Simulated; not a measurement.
Computed with DFT PBE, scalar-relativistic, plane waves, PAW. Settings: cutoff 420 eV, Γ-centred meshes spaced at most about 0.3 Å⁻¹, and about 0.25 Å⁻¹ or finer for metals (2π included), Gaussian smearing. No spin polarisation.

Temperature and zero-point effects are left out.

Two forms of Sc2Ga4N were relaxed alike.

A.

```
CELL_PARAMETERS angstrom
3.22523 0.00000 0.00000
-1.61261 2.79313 0.00000
0.00000 0.00000 13.17434
ATOMIC_POSITIONS crystal
Sc 0.66667 0.33333 0.90807
Sc 0.33333 0.66667 0.09193
Ga 0.00000 0.00000 0.73222
Ga 0.66667 0.33333 0.57841
Ga 0.00000 0.00000 0.26778
Ga 0.33333 0.66667 0.42159
N 0.00000 0.00000 0.00000
```

B.

```
CELL_PARAMETERS angstrom
3.25072 0.00000 0.00000
-1.62536 2.81520 0.00000
0.00000 0.00000 25.87273
ATOMIC_POSITIONS crystal
Sc 0.66667 0.33333 0.45383
Sc 0.33333 0.66667 0.54617
Sc 0.66667 0.33333 0.04642
Sc 0.33333 0.66667 0.95358
Ga 0.00000 0.00000 0.28834
Ga 0.66667 0.33333 0.20948
Ga 0.33333 0.66667 0.13387
Ga 0.33333 0.66667 0.36539
Ga 0.33333 0.66667 0.79052
Ga 0.00000 0.00000 0.71166
Ga 0.66667 0.33333 0.63461
Ga 0.66667 0.33333 0.86613
N 0.00000 0.00000 0.50000
N 0.00000 0.00000 0.00000
```

**Question.** Which is lower in energy, and by how much?

**Answer.** B is lower, by 34 meV/atom. A has space group P-3m1 (No. 164), 17.0 Å³/atom and no gap on its mesh; B has space group P-3m1 (No. 164), 16.9 Å³/atom and no gap. Counting Ga or Sc atoms around N (for each partner element, those within 1.25 times its shortest distance or 1.15 times the sum of covalent radii, where it is the nearest in units of that sum or under 1.3), A and B both have N 6. Origin: A, invented; B, invented, then shaken at random and relaxed again.

A magnetic state wasn't ruled out in cells without spin, among them P-3m1 at 17.0 Å³/atom. Cells relaxed within their symmetry can be saddle points.
